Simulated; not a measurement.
## Slab of rocksalt HfN (100), 3 layers

The slab is cut from the rocksalt crystal, which needn't be the stable phase, as relaxed on PAW files (11.59 Å³/atom), with 16 Å of vacuum and a dipole correction:

```xyz
6
Lattice="3.2001 0.0000 0.0000 0.0000 3.2001 0.0000 0.0000 0.0000 20.5256" Properties=species:S:1:pos:R:3 pbc="T T T"
Hf    0.8000    0.8000    8.0000
N     2.4000    2.4000    8.0000
Hf    2.4000    2.4000   10.2628
N     0.8000    0.8000   10.2628
Hf    0.8000    0.8000   12.5256
N     2.4000    2.4000   12.5256
```

Computed with an electronic-structure code; functional r²SCAN, scalar-relativistic. Settings: a Γ-centred 13×13×1 k mesh, Fermi–Dirac smearing of 0.1 eV, no spin polarisation. Methods: LAPW: all electrons, basis error target 1 meV/atom; PAW: frozen-core files, cutoff 500 eV.

The bulk energy comes from a cell in the slab's orientation on a 13×13×9 mesh. The surface energy is (E(slab) − N·E(bulk))/2A at zero smearing, the mean of both faces; thin slabs carry quantum-size effects.

Spin–orbit coupling is left out, which matters for the heavy atoms. The PAW files were made under PBE. The program warned of electron density in the middle of the vacuum in some runs, so work functions there carry some error.

Q: As cut, the LAPW slab lies 2.384 eV above 6 atoms of bulk. What surface energy is that?

A: Over two faces of 10.24 Å² it is 116.4 meV/Å², and times 16.02 J/m² per eV/Å² that gives γ = 1.865 J/m².

Q: What do relaxation and the other method give, and what work function comes out?

A: 

```tsv
method	γ as cut (J/m²)	γ relaxed (J/m²)	Φ as cut (eV)	Φ relaxed (eV)
LAPW	1.865	1.625	2.97	2.24
PAW	1.864	1.625	2.97	2.25
```

Q: How do the spacings between the planes relax?

A: From the bottom face up: d12 -0.9 % of 2.263 Å, d23 -0.9 % of 2.263 Å. The outer plane rumples by 0.219 Å.

Q: What changes if the vacuum is set to 11 Å?

A: LAPW then gives: no gap, work function 2.29 eV; PAW: no gap, work function 2.29 eV. The program warns that the vacuum is too thin.

Q: A 4f core hole is made on one atom of each kind in every 1×1 cell (PAW hole dataset, neutral cell, valence without spin). What does it cost by layer?

A: layer 1 17.07 eV, layer 2 16.56 eV. Shifts between layers mean more than the absolute values, and a whole layer of holes screens otherwise than one hole.

Time and hardware: 9 timed runs behind this (inputs of 4 to 6 atoms) took 25 s to 9.1 min of wall time each (median 2.2 min), on 2 threads of Intel Xeon Platinum 8259CL (Skylake/Cascade Lake). Launch command: `dft run input.yaml --threads 2 --pin off --max-ram 4096MiB --backend cpu --events-out ev --progress --plain --runs-dir out`. The hosts were shared, and the program was a development build.
